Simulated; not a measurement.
BaTe as a honeycomb monolayer at its r2SCAN geometry, run at 4 levels of theory. All values are calculated for a non-magnetic cell, which may be hypothetical.

The PBE+SOC input:
```yaml
crystal:
  lattice:
    - [5.7028475003, 0.0, 0.0]
    - [-2.8514237501, 4.9388108091, 0.0]
    - [0.0, 0.0, 24.6]
  atoms:
    - { symbol: Ba, position: [0.3333333333, 0.6666666667, 0.333292498] }
    - { symbol: Te, position: [0.6666666667, 0.3333333333, 0.3333741686] }
  periodic: [true, true, false]
kpoints:
  mp_grid: { grid: [6, 6, 1] }
  band_path:
    path: [[0.0, 0.0, 0.0], [0.5, 0.0, 0.0], [0.3333333333, 0.3333333333, 0.0]]
    npoints: 1
hamiltonian:
  xc: pbe
scf:
  occupations: { method: fixed }
  n_extra_bands: 8
magnetization:
  noncollinear: true
  spin_orbit: true
output:
  forces: true
  stress: true
  eigenvalues: true
```

Main results, then, where recorded, the levels near the gap in eV from the Fermi energy (columns number the bands from 0), one row a point of the path (Γ, M, K):
```
Crystal: 2 atoms, lattice volume = 692.866 Å³
Symmetry: 6 space group operations + 6 with time reversal
Magnetic group: BNS 156.50 (UNI 1280)
```
```
Basis set: ecut = 420 eV, 13571 PW (Γ)
k-points: 7 of 36 (time reversal used)
SCF 1 converged in 9 iterations: F = -12939.402395 eV  dr2 = 7.49e-9
Free energy (F): -12939.402395 eV
Fermi energy:    -4.341565 eV
--- Forces (eV/Å), atoms counted from 1 ---
  atom   1  Ba      0.00000      0.00000      0.00091
  atom   2  Te      0.00000      0.00000    -0.00088
--- 2D stress c σ (N/m, compression-positive) ---
       -0.004373       0.000000       0.000000
        0.000000      -0.004373       0.000000
        0.000000       0.000000       0.000000
  P = ½ c Tr σ = -0.0044 N/m
```
```tsv
band_20	band_21	band_22	band_23	band_24	band_25	band_26	band_27	band_28	band_29	band_30	band_31
-1.007	-1.007	-0.523	-0.523	-0.070	-0.070	2.389	2.389	3.768	3.768	3.882	3.882
-1.029	-1.029	-0.314	-0.314	-0.013	-0.013	3.253	3.253	3.287	3.287	3.598	3.598
-1.150	-0.672	-0.580	-0.184	-0.019	0.000	2.820	2.900	3.040	3.075	3.348	3.363
```

With PBE+SOC the valence top lies at K and the conduction bottom at Γ, 2.39 eV higher; the smallest vertical gap, at Γ, is 2.46 eV.

Task: Another run on the same cell gave
```
Basis set: ecut = 500 eV, 17705 PW (Γ)
k-points: 7 of 36 (time reversal used)
SCF 1 converged in 6 iterations: F = -12962.117437 eV  dr2 = 6.99e-8
Free energy (F): -12962.117437 eV
Fermi energy:    -4.665828 eV
--- Forces (eV/Å), atoms counted from 1 ---
  atom   1  Ba      0.00000      0.00000      0.00106
  atom   2  Te      0.00000      0.00000    -0.00108
--- 2D stress c σ (N/m, compression-positive) ---
        0.041090       0.000000       0.000000
        0.000000       0.041090       0.000000
        0.000000       0.000000       0.000000
  P = ½ c Tr σ = 0.0411 N/m
```
```tsv
band_10	band_11	band_12	band_13	band_14	band_15
-0.568	-0.568	0.000	3.098	4.412	4.566
-0.742	-0.111	-0.010	3.840	4.048	4.240
-0.684	-0.116	-0.010	3.391	3.653	4.144
```
Which level of theory gave it?

Result: It is r2SCAN, on 6×6×1; the blocks that differ from the first input, but for the band path:
```yaml
hamiltonian:
  xc: r2scan
scf:
  occupations: { method: fixed }
  n_extra_bands: 4
```
(magnetization left out)
With r2SCAN the gap is 3.10 eV and direct, at Γ. The mean stress is close to zero (0.04 N/m).

Task: Another run on the same cell gave
```
Basis set: ecut = 420 eV, 13571 PW (Γ)
k-points: 7 of 36 (time reversal used)
SCF 1 stopped early in 3 iterations: F = -12931.930971 eV  dr2 = 1.44e-4
SCF 2 stopped early in 7 iterations: F = -12941.483769 eV  dr2 = 3.32e-7
hybrid outer 1: dexx = +4.905e-3 eV, tail = 4.58e-5 eV
SCF 3 converged in 5 iterations: F = -12941.483784 eV  dr2 = 4.07e-9
hybrid outer 2: dexx = +1.796e-7 eV, tail = 1.08e-8 eV, Δε = 1.60e-3 eV, ΔF = 1.14e-4 eV/Å
SCF 4 converged in 3 iterations: F = -12941.483784 eV  dr2 = 5.51e-10
hybrid outer 3: dexx = +2.495e-10 eV, tail = 1.12e-9 eV, Δε = 6.99e-5 eV, ΔF = 1.06e-4 eV/Å
Free energy (F): -12941.483784 eV
Fermi energy:    -4.949385 eV
--- Forces (eV/Å), atoms counted from 1 ---
  atom   1  Ba      0.00000      0.00000      0.00106
  atom   2  Te      0.00000      0.00000    -0.00122
--- 2D stress c σ (N/m, compression-positive) ---
       -0.073146       0.000000       0.000000
        0.000000      -0.073146       0.000000
        0.000000       0.000000       0.000000
  P = ½ c Tr σ = -0.0731 N/m
```
```tsv
band_10	band_11	band_12	band_13	band_14	band_15
-0.633	-0.633	0.000	3.236	4.611	4.739
-0.843	-0.111	-0.056	4.199	4.229	4.621
-0.790	-0.117	-0.056	3.761	3.993	4.345
```
Which level of theory gave it?

Result: It is HSE06, judged by the exchange loop and the size of the gap (a near hybrid could fit too), on 6×6×1; the blocks that differ from the first input, but for the band path:
```yaml
hamiltonian:
  xc: hse06
scf:
  occupations: { method: fixed }
  n_extra_bands: 4
```
(magnetization left out)
With HSE06 the gap is 3.24 eV and direct, at Γ. The mean stress, -0.1 N/m, is small, and the program warns that its thresholds are loose for a hybrid's stress.

Task: In the first input these blocks are replaced (the band path and keys that only write files left aside):
```yaml
hamiltonian:
  xc: hse06
output:
  eigenvalues: true
```
What comes out?

Result:
```
Basis set: ecut = 420 eV, 13571 PW (Γ)
k-points: 7 of 36 (time reversal used)
SCF 1 stopped early in 5 iterations: F = -12939.403425 eV  dr2 = 2.81e-4
Exchange kernel: α = 0.2500, screened, ω = 0.2079 Å⁻¹, Wigner–Seitz truncation, v(0) = 1046.8963 eV·Å³, q-mesh 6×6×1
SCF 2 stopped early in 7 iterations: F = -12937.754305 eV  dr2 = 1.00e-6
hybrid outer 1: dexx = +5.055e-3 eV, tail = 4.71e-5 eV
SCF 3 converged in 3 iterations: F = -12937.754343 eV  dr2 = 3.83e-8
hybrid outer 2: dexx = +2.272e-7 eV, tail = 8.04e-8 eV, Δε = 1.62e-3 eV
Free energy (F): -12937.754343 eV
Fermi energy:    -4.815658 eV
```
```tsv
band_20	band_21	band_22	band_23	band_24	band_25	band_26	band_27	band_28	band_29	band_30	band_31
-1.097	-1.097	-0.560	-0.560	-0.067	-0.067	3.100	3.100	4.472	4.472	4.597	4.597
-1.119	-1.119	-0.335	-0.335	-0.015	-0.015	4.063	4.063	4.092	4.092	4.482	4.482
-1.251	-0.723	-0.642	-0.177	-0.050	0.000	3.582	3.672	3.842	3.871	4.205	4.218
```
The HSE06+SOC gap is indirect, 3.10 eV (K to Γ), below the direct gap of 3.17 eV at Γ.

Totals of different functionals, or with and without spin-orbit coupling, can't be compared.

Only the levels marked +SOC include spin-orbit coupling.

For some runs the program warns that the potential is rough where the density is thin, which bears on empty states near the vacuum.

Cost: 7 timed runs behind this (inputs of 2 atoms) took 10 s to 2.9 min of wall time each (median 19 s), on 2 threads of AMD EPYC 7R13 (Zen 3), plus one NVIDIA H100 GPU for 5 of the runs. For example: PBE band structure, 10 s on 2 threads; PBE relaxation, 16 s on one NVIDIA H100 GPU, with 2 threads; r2SCAN single point, 16 s on 2 threads; r2SCAN relaxation, 19 s on one NVIDIA H100 GPU, with 2 threads; HSE06 single point, 82 s on one NVIDIA H100 GPU, with 2 threads. Each time covers all that its run computed. The hosts were shared with other jobs. The program was a development build.
